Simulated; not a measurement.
Hf3TiO8 (anatase sites, Cm): the band gap by level of theory

All numbers come from an electronic-structure code. All values are calculated for a non-magnetic cell, which may be hypothetical.

A 12-atom cell of Hf3TiO8 built on the anatase structure (relaxed group Cm), relaxed with r2SCAN. It is monoclinic, Cm (No. 8); conventional cell a = 11.041 Å, b = 3.950 Å, c = 7.866 Å, β = 110.8°, 13.36 Å³ an atom. Ti is surrounded by 6 O at 1.92–2.02 Å; Hf is surrounded by 6 O at 2.03–2.13 Å; O is surrounded by 3 Hf at 2.03–2.13 Å; O is surrounded by 1 Ti at 2.02 Å and 2 Hf at 2.03 Å; O is surrounded by 1 Ti at 1.98 Å and 2 Hf at 2.09–2.11 Å; O is surrounded by 3 Hf at 2.04–2.12 Å; Hf is surrounded by 6 O at 2.03–2.12 Å; Hf is surrounded by 6 O at 2.03–2.20 Å (further sites aren't listed).

Band edges at fixed r2SCAN geometry:
```csv
level,k mesh,gap (eV),kind,edges,least direct gap (eV)
PBE,8×8×4,2.97,indirect,V₂ → Γ,3.13
PBE+SOC,8×8×4,2.97,indirect,V₂ → Γ,3.12
r2SCAN,8×8×4,3.35,indirect,V₂ → Γ,3.52
HSE06,4×4×2,4.54,indirect,V₂ → Γ,4.73
PBE0,4×4×2,5.31,indirect,V₂ → Γ,5.49
```
PBE: smearing of 0.02 eV; the others have fixed occupations.
Wave cutoffs: 420 eV, 500 eV (r2SCAN).
Points off the special ones are mesh points or PBE's searched band edges, reused at the other levels.

HSE06 gives an indirect gap of 4.54 eV, from V₂ to Γ; the least direct gap is 4.73 eV at Y₂. Spin-orbit coupling changes the PBE gap by 0.00 eV, to 2.97 eV.

r2SCAN covers 24 % of the step from PBE to HSE06. Spin-orbit coupling moves the least or the direct gap by up to 0.01 eV, so it can be left out where a tenth of an eV counts. All these functionals give a gap of the same kind, indirect.

r2SCAN (ground state on 6×6×4): ε∞: a tensor with principal values 4.20, 4.42, 4.44. Born charges, averaged over directions: Ti +5.76, Hf +5.08 to +5.43, O -2.83 to -2.58 e. The program notes that the ground state's band table doesn't vouch for all the bands that the response reads.

Only the levels marked +SOC include spin-orbit coupling.

The meshes of the hybrids are coarse, so their gaps aren't converged to the digits shown.

Timing: 8 timed runs behind this (inputs of 12 atoms) needed 22 s to 4.6 min of wall time each (median 90 s), on one NVIDIA H100 GPU, with 2 threads of AMD EPYC 7R13 (Zen 3). For example: PBE band structure, 51 s; r2SCAN single point, 53 s; HSE06 single point, 74 s; PBE0 single point, 1.8 min; r2SCAN relaxation, 2.2 min; PBE relaxation, 4.6 min. The times give a sense of scale, and aren't a controlled comparison. The hosts were shared with other jobs. The program was a development build.
